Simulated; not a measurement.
## Relaxing Cu₂S in the fluorite type

First guess:

```
CELL_PARAMETERS angstrom
0.00000 2.59814 2.59814
2.59814 0.00000 2.59814
2.59814 2.59814 0.00000
ATOMIC_POSITIONS crystal
S 0.00000 0.00000 0.00000
Cu 0.25000 0.25000 0.25000
Cu 0.75000 0.75000 0.75000
```

All numbers below come from DFT, PBE, PAW with the program's default frozen-core files, scalar-relativistic.

Cell and atoms relax within the symmetry of the start on a 12×12×12 k mesh with 0.03 eV Fermi–Dirac smearing.

The start is built from a prototype, known or not as a phase of this compound; the cutoff is 420 eV.

Question: What is the pressure of the first guess?

Answer: 35.2 GPa.

Question: What does it relax to?

Answer: a = 5.577 Å, b = 5.577 Å, c = 5.577 Å, α = 90.00°, β = 90.00°, γ = 90.00° (conventional cell), 14.45 Å³ per atom:
```
CELL_PARAMETERS angstrom
0.00000 2.78848 2.78848
2.78848 0.00000 2.78848
2.78848 2.78848 0.00000
ATOMIC_POSITIONS crystal
S 0.00000 0.00000 0.00000
Cu 0.25000 0.25000 0.25000
Cu 0.75000 0.75000 0.75000
```

Question: How much energy does the relaxation release?

Answer: 246 meV/atom.

Cost: the run behind this (3 atoms in its input) needed 27 s on one thread of Arm Neoverse V2. Launch command: `dft run input.yaml --threads 1 --pin off --max-ram 3072MiB --backend cpu --events-out ev --progress --plain --runs-dir out`. The host was shared, and the program was a development build.
